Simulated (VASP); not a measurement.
# Find the fault: AsH₃, molecular dynamics at constant energy

AsH₃, molecule in box, 4 atoms in the cell. PBE, molecular dynamics; PAW potentials As, H (PBE set).

The run ends normally, but its results are wrong: spread of the conserved energy 4.61e7 in place of 0.27 meV/atom.

The input:

INCAR:
```
GGA = PE ; PREC = Normal
ENCUT = 250 ; EDIFF = 1E-6
NELMIN = 4 ; NELM = 60
ALGO = Normal ; LREAL = Auto
LASPH = True ; ISMEAR = 0
SIGMA = 0.05 ; ISYM = 0
LWAVE = False ; LCHARG = False
IBRION = 0 ; NSW = 20
POTIM = 5 ; TEBEG = 600
MDALGO = 1 ; ANDERSEN_PROB = 0.0
ISIF = 0 ; RANDOM_SEED = 170327 0 0
NCORE = 4
```

KPOINTS:
```
k-points
0
Gamma
  1 1 1
```

POSCAR:
```
AsH3
1.0
   12.0000000000      0.0000000000      0.0000000000
    0.0000000000     11.0000000000      0.0000000000
    0.0000000000      0.0000000000     11.0000000000
As H
1 3
Direct
    0.4886875000      0.5496545500      0.4586863600
    0.5358291700      0.5626272700      0.5864500000
    0.4176708300      0.4411909100      0.4956954500
    0.5844958300      0.4678272700      0.4197318200
```

Commands:
```
cat potpaw_PBE.64/As/POTCAR potpaw_PBE.64/H/POTCAR > POTCAR
mpirun -np 4 vasp_gam > vasp.out
```

## Answer

Cause: time step far too long.

Changes that mend it:
```
- POTIM = 5
+ POTIM = 0.5
```

The faulty run was also given a lower NSW, to keep it short.

The working inputs serve as the yardstick here. Their own meshes and cutoffs needn't be converged.

Cost: 3 timed runs behind this (inputs of 4 atoms) took 1.7 to 13 min of wall time each, on 4 MPI ranks of Intel Xeon Platinum 8488C (Sapphire Rapids). For example: PBE relaxation, 13 min. The hosts were shared with other jobs.
